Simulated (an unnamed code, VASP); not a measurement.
CuO: VASP beside the unnamed code

```
Cu O
1.0
     3.23778    0.00000    0.00000
     0.00000    3.23778    0.00000
     0.00000    0.00000    4.74072
Cu O
2 2
Direct
  0.00000 0.00000 0.00000
  0.50000 0.50000 0.00000
  0.50000 0.00000 0.26700
  0.00000 0.50000 0.73300
```

The cell was built by a generator and needn't be a form met in nature.

Alike in both runs: task single point; functional PBE; k mesh 8 × 8 × 6; occupations fermi-dirac, width 0.05 eV; no spin polarisation.

|  | VASP | unnamed code |
| --- | --- | --- |
| version | VASP 6.6.1 | unnamed code |
| potentials or method | VASP PAW PBE potentials, release 64 (Cu, O) | unnamed-code PAW |
| plane-wave cutoff (eV) | 520 | 420 |
| valence electrons in the cell | 34 | 50 |

The unnamed code gave:

```
gap on the k mesh at the Fermi level (eV)       : none
pressure (GPa)                                  : 7.4
largest component of the traceless stress (GPa) : 20.78
rms of the force components (eV/Å)              : 0.625
```

Question: Estimate VASP's values.

Answer: gap on the k mesh at the Fermi level (eV): none; pressure (GPa): 7.9; largest component of the traceless stress (GPa): 20.93; rms of the force components (eV/Å): 0.597.

Atom by atom the forces differ by 0.028 eV/Å (rms over components). A gap of «none» marks a metal or a gap that the smearing closes. The two sets of potentials don't hold the same shells in valence.

Caveats: the run has no spin polarisation; semilocal functionals often make such compounds metallic where correlation or magnetic order opens a gap, which also shifts bond lengths; forces of over 1 eV/Å show positions far from the minimum, so gaps and moduli don't describe the material at rest; the pressure holds a Pulay correction of +0.6 GPa for the finite cutoff (unnamed code).

Cost of the runs:

- unnamed code: 6.8 s of wall time on 2 threads of an AMD EPYC (Zen 3), started by `dft run input.yaml --threads 2 --pin off --max-ram 5632MiB --backend cpu --events-out ev --progress --plain --runs-dir out`.

Each run was timed once on a shared host, so it is rough. A run may also have computed things that aren't shown. The unnamed code was a development build.
